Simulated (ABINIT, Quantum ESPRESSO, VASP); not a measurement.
# TePd: programs and potentials compared

```
Pd Te
1.0
     4.03477    0.00000    0.00000
    -2.01739    3.49422    0.00000
     0.00000    0.00000    3.93774
Pd Te
1 1
Direct
  0.00834 0.00324 0.98657
  0.65163 0.32947 0.50535
```

The cell comes from a database or a generator and needn't be the stable form of this composition.

Atoms were shifted at random by some hundredths of an Å from the given cell, which wasn't relaxed again for these runs.

Alike in all runs: task single point; functional PBE; k mesh 8 × 8 × 7; occupations fermi-dirac, width 0.05 eV; no spin polarisation; no spin-orbit coupling. Pressure is positive in compression and, in plane waves, holds the error of the finite cutoff.

```csv
program and potentials,plane-wave cutoff (eV),notes,pressure (GPa),largest force (eV/Å),energy over the undisturbed cell (meV/atom)
"Quantum ESPRESSO, SSSP 1.3 efficiency PBE",816,12 valence electrons an atom on average,?,?,?
"ABINIT, JTH PAW PBE v2.0",599,12 valence electrons an atom on average,-10.73,0.111,-3.19
"VASP, PBE PAW files Pd, Te, 520 eV",520,8 valence electrons an atom on average,-11.05,0.127,-
```

Q: Estimate from the other rows what the run with Quantum ESPRESSO, SSSP 1.3 efficiency PBE gave.

A: Pressure -10.84 GPa; largest force 0.110 eV/Å; energy over the undisturbed cell -3.13 meV/atom. The other rows, which needn't bracket it: pressure -11.05 to -10.73; largest force 0.111 to 0.127; energy over the undisturbed cell -3.19.

Wall-clock times with 2 atoms in the input: PBE single point in Quantum ESPRESSO, 3.4 min on one thread of Arm Neoverse V1. Each time covers all that its run computed. The hosts were shared with other jobs. The version of Quantum ESPRESSO was 7.5.
